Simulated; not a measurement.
**Notes on SrGa2H2**

```xyz
5
Lattice="2.2227 3.8499 0.0000 -2.2227 3.8499 0.0000 0.0000 0.0000 4.8092" Properties=species:S:1:pos:R:3 pbc="T T T"
H    -0.0002    2.5667    0.5925
H     0.0002    5.1331    4.2167
Sr    0.0000    0.0000    0.0000
Ga   -0.0002    2.5667    2.2507
Ga    0.0002    5.1331    2.5585
```

The numbers come from plane-wave PAW DFT: r2SCAN, no spin polarisation, 500 eV, 7×7×5 Γ-centred k points, cold occupations (width 0.0621 eV). Nothing was relaxed.

Electronic structure: It is a semimetal on this mesh, with about 0.051 states/eV a cell as the mean within 0.25 eV of the Fermi level, mostly Ga p (74 %).
Forces: The largest is on H1 (and as large on other atoms): 0.26 eV/Å, components (0.00, 0.00, -0.26). It makes 180° with the line to a nearest neighbour, Ga4 at 1.66 Å, pointing away from it.
Contacts: H–Ga at 1.66 Å: least valence density 0.62 e/Å³ and ELF 0.52 there. Sr–H at 2.63 Å: least valence density 0.10 e/Å³ and ELF 0.07 there. These are pseudo-fields; inside the PAW spheres they differ from the all-electron ones.
Stress: The pressure is -2.0 GPa (compression positive), so with the atoms held at these fractions the cell would first shrink. The principal stresses -2.8, -2.8, -0.3 GPa differ, so its shape would change too.
Charges: Bader charges in e: Sr +1.49, Ga -0.17, H -0.58. In the mean Sr gives up most and H takes most.

Origin: a known structure type with other elements, at an estimated volume, so it need not be a known compound.

Run time: the run behind this (5 atoms in its input) took 65 s of wall time on one thread (processor not recorded). The program was a development build.
